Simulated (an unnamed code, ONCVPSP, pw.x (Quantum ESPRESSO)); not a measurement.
# pw.x on bcc Ta: one setting changed

Potential: optimised norm-conserving Vanderbilt (ONCV), ONCVPSP 4.0.1, PBEsol; core [Kr] 4d10 4f14, reference 5s2 5p6 5d3 6s2; waves: 5s+6s: rc 1.55 bohr, ncon 3, nbas 6, qcut 7.3 1/bohr, 2 projectors; 5p: rc 2.05 bohr, ncon 4, nbas 9, qcut 5.4 1/bohr, 2 projectors, debl 1.75 Ha; 5d: rc 2.70 bohr, ncon 4, nbas 9, qcut 6 1/bohr, 2 projectors, debl 3.8 Ha; local part: polynomial inside 1.25 bohr (lpopt 5, dvloc0 0 Ha); core correction: none.

The reference run (k-mesh 14³, cutoffs 55/220 Ry, Fermi–Dirac 0.01 Ry, mixing_beta 0.4, conv_thr 1e-9, no spin) gives -0.48 GPa at 17.551 Å³/atom, where all-electron LAPW gives 1.56 GPa. This run, with its own iteration cap, changes ecutwfc (ecutrho with it) to 8, a wrong or extreme entry chosen on purpose.

```
&control
  calculation='scf', prefix='x', pseudo_dir='./', outdir='./tmp', tstress=.true., disk_io='none'
/
&system
  ibrav=0, nat=1, ntyp=1, ecutwfc=8, ecutrho=32, nbnd=14,
  occupations='smearing', smearing='fd', degauss=0.01
/
&electrons
  conv_thr=1e-09, mixing_beta=0.4, electron_maxstep=70
/
ATOMIC_SPECIES
Ta 1.0 Ta.UPF
CELL_PARAMETERS angstrom
  -1.63712042 1.63712042 1.63712042
  1.63712042 -1.63712042 1.63712042
  1.63712042 1.63712042 -1.63712042
ATOMIC_POSITIONS crystal
Ta 0.0000 0.0000 0.0000
K_POINTS automatic
14 14 14 0 0 0
```

```bash
pw.x < Ta.scf.in > Ta.scf.out
```

Question: How does the run end?

Answer: It converges in 8 iterations; the free energy moves by +71.98 eV/atom and the pressure by -989.34 GPa. The result is not a property of the crystal.

```
Message from routine setup:
     using ibrav=0 with symmetry is DISCOURAGED, use correct ibrav instead
     lattice parameter (alat)  =       5.3585  a.u.
     unit-cell volume          =     118.4400 (a.u.)^3
     number of electrons       =        13.00
     number of Kohn-Sham states=           14
     kinetic-energy cutoff     =       8.0000  Ry
     charge density cutoff     =      32.0000  Ry
     scf convergence threshold =      1.0E-09
     Exchange-correlation= PBESOL
     number of k points=   104  Fermi-Dirac smearing, width (Ry)=  0.0100
     iteration #  1     ecut=     8.00 Ry     beta= 0.40
     total energy              =    -111.97583509 Ry
     estimated scf accuracy    <       1.37756466 Ry
     iteration #  2     ecut=     8.00 Ry     beta= 0.40
     total energy              =    -111.78997703 Ry
     estimated scf accuracy    <       0.34833822 Ry
     iteration #  3     ecut=     8.00 Ry     beta= 0.40
     total energy              =    -111.83054811 Ry
     estimated scf accuracy    <       0.00598698 Ry
     [... 2 iterations left out ...]
     iteration #  6     ecut=     8.00 Ry     beta= 0.40
     total energy              =    -111.83064498 Ry
     estimated scf accuracy    <          4.1E-09 Ry
     iteration #  7     ecut=     8.00 Ry     beta= 0.40
     total energy              =    -111.83064498 Ry
     estimated scf accuracy    <          1.5E-09 Ry
     iteration #  8     ecut=     8.00 Ry     beta= 0.40
     the Fermi energy is    21.2220 ev
!    total energy              =    -111.83064498 Ry
     estimated scf accuracy    <          1.0E-11 Ry
     smearing contrib. (-TS)   =      -0.00410513 Ry
     The total energy is F=E-TS. E is the sum of the following terms:
     one-electron contribution =      -9.23687108 Ry
     hartree contribution      =       9.35566758 Ry
     xc contribution           =     -12.54516525 Ry
     ewald contribution        =     -99.40017112 Ry
     convergence has been achieved in   8 iterations
          total   stress  (Ry/bohr**3)                   (kbar)     P=    -9898.23
     Message from routine punch:
     Nothing written, as per user request (disk_io='none')
```

The run took about 2.1 s on one core of a shared host (Intel(R) Xeon(R) Platinum 8259CL CPU @ 2.50GHz, 96 threads, 755 GiB, load 90).

The version of Quantum ESPRESSO was 7.5.
